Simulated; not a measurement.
Two states of SrCrF₆

```xyz
8
Lattice="3.6870 2.0480 2.4211 -3.6299 2.1379 2.2533 0.1064 -4.0443 2.2112" Properties=species:S:1:pos:R:3 pbc="T T T"
Sr    0.1315    0.0731    3.4117
F    -2.2943    1.3588    3.1217
F     0.0736   -2.5039    3.3243
F     2.3791    1.2986    3.2612
F     2.4276   -1.2337    3.7057
F    -2.2053   -1.2749    3.4851
F     0.1866    2.6342    3.6947
Cr    3.6735   -1.9283    4.5139
```

The numbers come from plane-wave PAW DFT: r2SCAN, with U_eff = 5.72 eV on Cr d (all-electron-ortho-atomic projectors), 500 eV, 4×4×4 (shifted by 0.5, 0.5, 0 steps) k points, fermi-dirac occupations (width 0.1 eV). Nothing was relaxed.

State A: Cr8 up (collinear spin). State B: no moments (no spin polarisation).

Q: Compare the two self-consistent states.

A: State A is lower by 235.8 meV an atom at zero smearing.

```tsv
state	free energy (meV/atom)	largest moment in a small sphere (μB)	net moment (μB/cell)	gap on mesh (eV)	pressure (GPa)	largest force (eV/Å)
A	0.0	1.54	2.00	2.08	5.3	7.14
B	235.8	0.00	0.00	2.58	4.4	6.39
```

Origin: a cell with some sites substituted, so it need not be a known compound. Caveats: an odd or shifted mesh can miss the band edges, so this level's true gap may be smaller; atoms or cell far from equilibrium.

Run times: of two timed runs behind this (inputs of 8 atoms), the shorter needed 30 s of wall time and the longer 1.7 min, on one thread (processor not recorded). The program was a development build.
